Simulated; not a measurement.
Theory: DFT PBE, scalar-relativistic, plane waves, PAW. All cells share a 420 eV cutoff and Γ-centred k meshes spaced about 0.3 Å⁻¹ or finer (0.25 for metals, 2π included). No spin polarisation.

These are static total energies at zero pressure.

Two relaxed structures of Sc2Ta:

A.

```xyz
6
Lattice="4.8238 -2.7421 0.0000 4.8238 2.7421 0.0000 0.0000 0.0000 4.9066" Properties=species:S:1:pos:R:3 pbc="T T T"
Sc    6.3606   -0.9401    1.2267
Sc    6.3606    0.9401    3.6800
Sc    3.2870   -0.9401    1.2267
Sc    3.2870    0.9401    3.6800
Ta    4.8238   -1.9692    3.6800
Ta    4.8238    1.9692    1.2267
```

B.

```xyz
6
Lattice="3.1307 0.0000 0.0000 -1.5654 2.7113 0.0000 0.0000 0.0000 15.3352" Properties=species:S:1:pos:R:3 pbc="T T T"
Sc    0.0000    1.8075   13.9370
Sc    1.5654    0.9038    6.2694
Sc    0.0000    1.8075    9.0658
Sc    1.5654    0.9038    1.3982
Ta    0.0000    1.8075    3.8338
Ta    1.5654    0.9038   11.5014
```

Task: Which placement of the atoms is lower in energy, and by how much?

Result: A is lower, by 47 meV/atom. The two share one framework of sites and differ in which element sits where. A has Sc and Ta ordered on hcp sites, space group Cmcm (No. 63), 21.6 Å³/atom and no gap on its mesh; B has the 2H molybdenite type, space group P6_3/mmc (No. 194), 21.7 Å³/atom and no gap. Counting all near atoms (those within 1.25 times the shortest distance at each site), A and B both have Sc 12, Ta 12. Even the lower one lies +0.10 eV/atom against the reference forms of the elements (uncorrected), so neither is stable at this level. In A, Sc has 3 Ta at 3.00–3.07 Å, 7 Sc at 3.07–3.25 Å and 2 Ta at 3.29 Å; around Ta lie 2 Ta at 2.90 Å, 6 Sc at 3.00–3.07 Å and 4 Sc at 3.29 Å. In B, Sc is surrounded by 3 Ta at 3.03 Å, 6 Sc at 3.13 Å and 3 Sc at 3.33 Å; around Ta lie 6 Sc at 3.03 Å and 6 Ta at 3.13 Å. Both come from trial cells of a structure search.

Spin–orbit coupling, which can matter for Ta, is left out. Trial moments fell under 0.15 μB along the way in Cmcm and P6_3/mmc; another start might hold them. With atoms moved at random, A came back. B had no clear such test and can be a saddle point.

Wall times, where recorded: PBE single point (2 runs, 6 atoms), 26 to 65 s each on one thread; PBE cell relaxation (2 runs, 6 atoms), 1.8 to 2.4 min each on one thread; PBE phonon run, 24 min on 3 threads. They ran on Intel Xeon at 2.5 GHz (Skylake/Cascade Lake). Launch command of the longest: `dft run input.yaml --threads 3 --pin off --max-ram 7680MiB --backend cpu --events-out ev --progress --plain --runs-dir out`. This isn't a like-for-like benchmark. The hosts were shared with other jobs. The program was a development build.
